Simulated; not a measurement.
Energy ranking of Al2GaP3 structures

Level of theory: DFT PBE, scalar-relativistic, plane waves, PAW. Settings: cutoff 420 eV, Γ-centred meshes spaced at most about 0.3 Å⁻¹, and about 0.25 Å⁻¹ or finer for metals (2π included), Gaussian smearing. No spin polarisation.

The zero of energy is the elements' standard structures at the same level; no fitted shifts are applied. The references include black phosphorus.

All energies are static (0 K, no zero-point motion). Larger cells and other orderings weren't all tried, so the list isn't exhaustive. Kohn–Sham gaps at this level usually fall short of measured ones. The reference form of P is held partly by dispersion forces, which this level lacks.

Invented guesses were relaxed alike, and ends that match in structure were merged. ΔE counts from the first row. Coordination counts P atoms around Al and Ga (those within 1.25 times the shortest such distance or 1.15 times the sum of covalent radii, 1.27 where that leaves under three; the shortest distance is added where it exceeds 1.18 times the sum of covalent radii; a slash parts the counts of unlike sites). The ends were matched against large subsets of the Crystallography Open Database and the Materials Project, so a missing match doesn't prove that a structure is unreported.

| # | reached from | type and space group | atoms | Å³/atom | coordination | ΔE (meV/atom) | gap on mesh (eV) | in databases | checks |
| --- | --- | --- | --- | --- | --- | --- | --- | --- | --- |
| 1 | Al and Ga ordered on zinc blende sites | P3m1 (No. 156) | 6 | 20.9 | Al 4, Ga 4 | 0 | 1.61 | no match | no imaginary mode on a 2×2×1 q mesh |
| 2 | Al and Ga ordered on zinc blende sites | I-4m2 (No. 119) | 6 | 20.9 | Al 4, Ga 4 | 1 | 1.64 | no match | no imaginary mode at Γ (other wave vectors untested) |
| 3 | a cell proposed by chemical analogy | Cc (No. 9) | 12 | 20.9 | Al 4, Ga 4 | 1 | 1.66 | no match | - |
| 4 | a cell proposed by chemical analogy | Imm2 (No. 44) | 6 | 20.9 | Al 4, Ga 4 | 1 | 1.65 | no match | - |
| 5 | Al and Ga ordered on wurtzite sites | P6_3mc (No. 186) | 12 | 20.9 | Al 4, Ga 4 | 6 | 1.52 | no match | no imaginary mode on a 2×2×1 q mesh |
| 6 | Al and Ga ordered on wurtzite sites | P31m (No. 157) | 12 | 20.9 | Al 4, Ga 4 | 6 | 1.71 | no match | no imaginary mode at Γ (other wave vectors untested) |
| 7 | a cell proposed by chemical analogy | Cmc2_1 (No. 36) | 12 | 20.9 | Al 4, Ga 4 | 7 | 1.71 | no match | - |
| 8 | MnAl2Cr3 type (P4mm) | P4mm (No. 99) | 6 | 17.1 | Al 5/6, Ga 5 | 412 | 0.00 | no match | - |
| 9 | Mg3HgAu2 type (P4/mmm) | P4/mmm (No. 123) | 6 | 16.6 | Al 8, Ga 8 from 3.1 Å | 660 | 0.00 | no match | - |
| 10 | random cell | P6/mmm (No. 191) | 6 | 16.9 | Al 6 from 2.8 Å, Ga 12 from 3.4 Å | 794 | 0.00 | no match | - |
| 11 | GdAl3Pd2 type (P6/mmm) | P6/mmm (No. 191) | 6 | 17.2 | Al 6, Ga 12 from 3.4 Å | 810 | 0.00 | no match | - |
| 12 | Ce2CuGe3 type (P-6m2) | P-6m2 (No. 187) | 6 | 17.3 | Al 9 from 2.8 Å, Ga 3 | 863 | 0.00 | no match | - |
| 13 | Zr2MnFe3 type (R-3m) | R-3m (No. 166) | 6 | 17.5 | Al 6 from 2.9 Å, Ga 6 from 2.9 Å | 925 | 0.00 | no match | - |
| 14 | random cell | P6/mmm (No. 191) | 6 | 29.8 | Al 6 from 3.6 Å, Ga 6 | 1540 | 0.00 | no match | - |

The first two are tied within the noise. The first: Space group P3m1 (No. 156), trigonal, a = 3.895 Å, c = 9.538 Å. Around Al on its first site lie 4 P at 2.38–2.39 Å; around Al on its second site lie 4 P at 2.38 Å; around Ga lie 4 P at 2.39 Å; P on its first site has 3 Al at 2.38 Å and 1 Ga at 2.39 Å; P on its second site has 1 Al at 2.38 Å and 3 Ga at 2.39 Å; 1 more site not described. Its energy over the elements is −0.565 eV/atom. Whether it is stable depends on the other phases of the system, which aren't compared here. An observed structure of this formula, if there is one, may be missing.

Space group P3m1 (No. 156). a = 3.895 Å, b = 3.895 Å, c = 9.538 Å, α = 90.00°, β = 90.00°, γ = 120.00°
```json
{"atom": "Al", "site": "1b", "symmetry": "3m.", "x": "0.3333", "y": "0.6667", "z": "0.3332"}
{"atom": "Al", "site": "1c", "symmetry": "3m.", "x": "0.6667", "y": "0.3333", "z": "0.6665"}
{"atom": "Ga", "site": "1a", "symmetry": "3m.", "x": "0.0000", "y": "0.0000", "z": "0.0001"}
{"atom": "P", "site": "1a", "symmetry": "3m.", "x": "0.0000", "y": "0.0000", "z": "0.2505"}
{"atom": "P", "site": "1c", "symmetry": "3m.", "x": "0.6667", "y": "0.3333", "z": "0.9162"}
{"atom": "P", "site": "1b", "symmetry": "3m.", "x": "0.3333", "y": "0.6667", "z": "0.5834"}
```

The second: Space group I-4m2 (No. 119), tetragonal, a = 3.896 Å, c = 16.512 Å. Al is surrounded by 4 P at 2.38 Å; Ga is surrounded by 4 P at 2.39 Å; P on a site of symmetry 2mm has 2 Al at 2.38 Å and 2 Ga at 2.39 Å; P on a site of symmetry -4m2 has 4 Al at 2.38 Å. Counting P atoms around Al and Ga, the first and the second both have Al 4, Ga 4. Shaken at random and relaxed again, row 2 came back. Shaken at random and relaxed again, row 6 came back. Cells without such a test can be saddle points.
